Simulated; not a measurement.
ZnO built on the NiAs prototype, relaxed with r2SCAN. It is hexagonal, P6_3/mmc (No. 194); a = 2.977 Å, c = 5.126 Å in the conventional setting, 9.83 Å³ an atom. Around Zn lie 6 O at 2.14 Å; around O lie 6 Zn at 2.14 Å.

The axes x, y and z are those of this cell:
```
CELL_PARAMETERS angstrom
2.97686 0.00000 0.00000
-1.48843 2.57804 0.00000
0.00000 0.00000 5.12563
ATOMIC_POSITIONS crystal
Zn 0.00000 0.00000 0.00000
Zn 0.00000 0.00000 0.50000
O 0.33333 0.66667 0.25000
O 0.66667 0.33333 0.75000
```

Unstrained: The PBE gap is direct at Γ: 0.755 eV. The r2SCAN gap is direct at Γ: 1.357 eV. The HSE06 gap is direct at Γ: 2.498 eV. Meshes: PBE 12×12×6, r2SCAN 12×12×6, HSE06 6×6×4. Strains are changes of length per length, and xy shears are angles. After each strain the atoms were relaxed again with r2SCAN within the symmetry that the strain leaves, so tilts or polar shifts that break it weren't tested; points keep the names that they have in the unstrained zone. The calculation is spin-unpolarised, and the structure need not be a phase that has been made.

(1) Apply biaxial -0.9 % in x and y, z held. How far does the gap move, against the unstrained cell?

(2) Apply xy shear, engineering strain (angle) +3.61 %. How far does the gap move, against the unstrained cell?

Results:

(1) PBE: the gap goes from 0.755 to 0.823 eV (+0.068 eV). r2SCAN: the gap goes from 1.357 to 1.430 eV (+0.073 eV). HSE06: the gap goes from 2.498 to 2.585 eV (+0.087 eV). The r2SCAN energy rises by 2.2 meV an atom.

(2) PBE: the gap goes from 0.755 to 0.700 eV (-0.055 eV). r2SCAN: the gap goes from 1.357 to 1.290 eV (-0.067 eV). HSE06: the gap goes from 2.498 to 2.428 eV (-0.070 eV). The r2SCAN energy rises by 2.8 meV an atom.

The meshes of the hybrids are coarse, so their gaps aren't converged to the digits shown.

Run times: 12 timed runs behind this (inputs of 4 atoms) took 1.3 to 70 s of wall time each (median 14 s), on 2 to 4 threads of Arm Neoverse V1 (where recorded). Among them: PBE single point (2 runs), 1.3 to 4.4 s each on 4 threads; PBE band structure, 3.3 s on 2 threads; r2SCAN single point (3 runs), 3 to 9.8 s each on 2 to 4 threads; r2SCAN relaxation, 18 s on 2 threads; PBE relaxation, 25 s on 2 threads; HSE06 single point (3 runs), 32 to 56 s each on 2 to 4 threads. Each time covers all that its run computed. Some hosts were shared with other jobs. The program was a development build.
